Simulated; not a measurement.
Input

```yaml
crystal:
  lattice:
    - [-1.3493415908, 1.3493415908, 1.3493415908]
    - [1.3493415908, -1.3493415908, 1.3493415908]
    - [1.3493415908, 1.3493415908, -1.3493415908]
  atoms:
    - { symbol: Co, position: [0.0, 0.0, 0.0] }
hamiltonian:
  xc: lda
  pseudopotentials:
    kind: paw_fr
    paw:
      Co: "pseudopotentials/Co.paw"
basis:
  ecutwfc: 420
  fft_grid_basis: typed
kpoints:
  mp_grid: { grid: [16, 16, 16], shift: [0, 0, 0] }
magnetization:
  noncollinear: true
  spin_orbit: true
scf:
  occupations: { method: fermi_dirac, width: 0.1 }
```

Terminal output

```
Warning: the record states the generating functional pbe (its physics header spells it `PBE`), which answers neither for hamiltonian.xc's functional nor for the lda family's — results may be inconsistent (PPs are generated against a specific XC)
Engine: dft, x86_64-unknown-linux-gnu
Pseudopotentials: kind: paw_fr
Pseudopotential: Co, paw_fr, valence charge 17, recommended cutoff 420 eV (normal) 
Functional definition: SPW92
  exchange = slater_x
  correlation = pw_c
non-collinear run that drives no moment, with spin-orbit: no starting moment large enough to seed its density (crystal.atoms[].spin), no starting occupations that ask for one, no magnetisation constraint and no magnetic field, so the semilocal B_xc is pinned to zero
Crystal: 1 atoms, lattice volume = 9.827 Å³
Basis set: ecut = 420 eV, 201 PW (Γ)
Bands: 26, of which v1, the nominal top of the filled ones, is band 17 counted from 1 (16 counted from 0)
Symmetry: 48 space group operations + 48 with time reversal
Magnetic group: BNS 229.141 (UNI 1643), of the structure as read, at distance tolerance 2.1e-5 Å
k-points: 145 of 4096
Projection manifold: j_resolved (fully-relativistic pseudo-atomic orbitals)
Non-local potential: Co, projectors of the file, l = 0: 3, l = 1: 4, l = 2: 6, l = 3: 2
PAW form: soft (Blöchl's): semilocal exchange-correlation on the pseudo side does not see the compensation charge
PAW frozen core: Co, regenerated for the run's functional, and the local potential with it (the file was generated under x = pbe(κ = 0.804, μ = 0.2195149727645171), c = pbe(β = 0.06672455060314922))
PAW one-centre angular grid: Co, 590 points (default); XC on 64 Gauss nodes
Initial density: superposition of atomic densities (chi_scale 0.1, normalization cell)
Initial wavefunctions: pseudopotential atomic-orbital guess
Functional: x = slater, c = lda
SCF iter   1: F=—  HF=-5062.775194 eV  |F-HF|=—  |Δ(HF+E_count)|=         —  Δρ=8.08e-2  dr2=3.21e-1  dr2_m=0.00e0 (ungated)  ethr=3.10e-3  |M|=0.00e0 ∫|m|=0.00e0 μB  |m|>n=0.0e0 m-floor=0.0e0 τ_xc=0.0e0  β_m=0.30  ⟨swp⟩=6.2  Hψ=9100  notcnv=0  defer=90
SCF iter   2: F=—  HF=-5062.706871 eV  |F-HF|=—  |Δ(HF+E_count)|=   6.83e-2  Δρ=1.37e-2  dr2=7.76e-3  dr2_m=0.00e0 (ungated)  ethr=1.89e-3  |M|=0.00e0 ∫|m|=0.00e0 μB  |m|>n=0.0e0 m-floor=0.0e0 τ_xc=0.0e0  β_m=0.29  ⟨swp⟩=2.5  Hψ=3284  notcnv=0  defer=316
SCF iter   3: F=—  HF=-5062.699587 eV  |F-HF|=—  |Δ(HF+E_count)|=   7.28e-3  Δρ=7.26e-3  dr2=1.22e-3  dr2_m=0.00e0 (ungated)  ethr=4.57e-5  |M|=0.00e0 ∫|m|=0.00e0 μB  |m|>n=0.0e0 m-floor=0.0e0 τ_xc=0.0e0  β_m=0.50  ⟨swp⟩=2.2  Hψ=2884  notcnv=0  defer=316
SCF iter   4: F=—  HF=-5062.698140 eV  |F-HF|=—  |Δ(HF+E_count)|=   1.45e-3  Δρ=4.14e-3  dr2=9.58e-4  dr2_m=0.00e0 (ungated)  ethr=7.19e-6  |M|=0.00e0 ∫|m|=0.00e0 μB  |m|>n=0.0e0 m-floor=0.0e0 τ_xc=0.0e0  β_m=0.75  ⟨swp⟩=2.0  Hψ=3173  notcnv=0  defer=316
SCF iter   5: F=—  HF=-5062.698519 eV  |F-HF|=—  |Δ(HF+E_count)|=   3.78e-4  Δρ=9.17e-4  dr2=3.48e-5  dr2_m=0.00e0 (ungated)  ethr=5.64e-6  |M|=0.00e0 ∫|m|=0.00e0 μB  |m|>n=0.0e0 m-floor=0.0e0 τ_xc=0.0e0  β_m=0.72  ⟨swp⟩=2.0  Hψ=2378  notcnv=0  defer=316
SCF iter   6: F=—  HF=-5062.698508 eV  |F-HF|=—  |Δ(HF+E_count)|=   1.11e-5  Δρ=3.77e-5  dr2=1.84e-8  dr2_m=0.00e0 (ungated)  ethr=5.88e-10  |M|=0.00e0 ∫|m|=0.00e0 μB  |m|>n=0.0e0 m-floor=0.0e0 τ_xc=0.0e0  β_m=0.78  ⟨swp⟩=2.1  Hψ=6201  notcnv=0
SCF iter   7: F=-5062.698508 eV  HF=-5062.698508 eV  |F-HF|=2.41e-10  |Δ(HF+E_count)|=  7.89e-10  Δρ=6.88e-6  dr2=6.36e-10  dr2_m=0.00e0 (ungated)  ethr=1.08e-10  |M|=0.00e0 ∫|m|=0.00e0 μB  |m|>n=0.0e0 m-floor=0.0e0 τ_xc=0.0e0  ⟨swp⟩=1.0  Hψ=5521  notcnv=0
SCF 1 converged in 7 iterations: F = -5062.698508 eV  dr2 = 6.36e-10
SCF converged after 7 iterations
Magnetization: |M| = 0.0000 μB,  M = (+0.0000, +0.0000, +0.0000) μB
Absolute magnetization: 0.0000 μB (∫|m|)
  site 0: m = (+0.0000, +0.0000, +0.0000) μB, |m| = 0.0000 μB  (R = 0.96 Å)
Free energy (F): -5062.698508 eV
Harris-Foulkes:  -5062.698508 eV  (|F-HF|=2.41e-10)
Internal energy: -5062.595420 eV  (E = F + TS)
E sigma→0 (E₀):  -5062.646964 eV
Entropy (-TS):   -0.103087 eV (-103.087 meV/atom)
Fermi energy:    20.501076 eV
--- Per-component energies (eV) ---
  E_band       = -209.330343
  E_kinetic    = 457.271446
  E_local      = -2694.465041  (includes V_loc(G=0)·N_el)
  E_nonlocal   = 459.466903
  E_hartree    = 1132.094186
  E_xc         = -158.680202
  E_vxc        = -206.013165  (∫ρ·V_xc dr)
  E_paw        = -1452.767676  (= ΣΔE_a)
  E_vpaw       = -489.778782  (= ΣTr[D̂ρ^β])
  E_aug_tail   = 0.000030  (compensation charges beyond the density's cutoff)
  E_ewald      = -2805.935347
  E_core_change = 0.420281  (= ΣΔE_core)
  E_smearing   = -0.103087  (= −TS)
  E_closure    = 0.000000  (closes the sum)
  Σ components = -5062.698508   (vs F -5062.698508, Δ=0.00e0)
```

Time and hardware: the run behind this took 2.2 s on 2 threads of Intel Xeon Platinum 8488C (Sapphire Rapids). The host was shared, and the program was a development build.
